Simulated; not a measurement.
**TiSe: relaxation of cell and atoms**

All numbers below come from DFT, PBE, PAW with the program's default frozen-core files, scalar-relativistic.

Command: `dft run input.yaml --threads 1 --pin off --max-ram 2048MiB --backend cpu --events-out ev --progress --plain --runs-dir out` The run took about 26 s on 1 thread of a shared machine.

```yaml
crystal:
  lattice:
    - [0.0, 2.9158898005, 2.9158898005]
    - [2.9158898005, 0.0, 2.9158898005]
    - [2.9158898005, 2.9158898005, 0.0]
  atoms:
    - { symbol: Ti, position: [0.0, 0.0, 0.0] }
    - { symbol: Se, position: [0.25, 0.25, 0.25] }
kpoints:
  mp_grid: { grid: [11, 11, 11] }
scf:
  occupations: { method: fermi_dirac, width: 0.03 }
hamiltonian:
  xc: pbe
  pseudopotentials: { kind: paw }
output:
  forces: true
  stress: true
  write_density: true
  write_potential: true
  elf: true
  volumetric_format: npy
relax:
  f_tol: 0.005
  max_steps: 80
  cell: {}
```

The cell is built from the zincblende type as a first guess.

The cutoff is 420 eV; energies and pressures of the walk include the program's estimate of the Pulay term.

Each frame lists the cell vectors (Å), then Cartesian positions (Å); symmetry keeps all forces zero. Free energies count from the first step, -7969.9068 eV.

The walk took 4 evaluations in all; steps that aren't listed are left out.

Step 1: E = 0.0 meV, P = -2.68 GPa

```
cell 0.0000 2.9159 2.9159 2.9159 0.0000 2.9159 2.9159 2.9159 0.0000
Ti    0.0000    0.0000    0.0000
Se    1.4579    1.4579    1.4579
```

(1) How does the relaxation end?

Answers

(1) It converges, with a = 5.754 Å, b = 5.754 Å, c = 5.754 Å, α = 90.00°, β = 90.00°, γ = 90.00° (conventional cell, space group F-43m). The last solve (on a basis chosen afresh for the final cell, so its energy is not quite comparable) gives E = -17.1 meV, P = -0.01 GPa:
```
cell 0.0000 2.8768 2.8768 2.8768 0.0000 2.8768 2.8768 2.8768 0.0000
Ti    0.0000    0.0000    0.0000
Se    1.4384    1.4384    1.4384
```
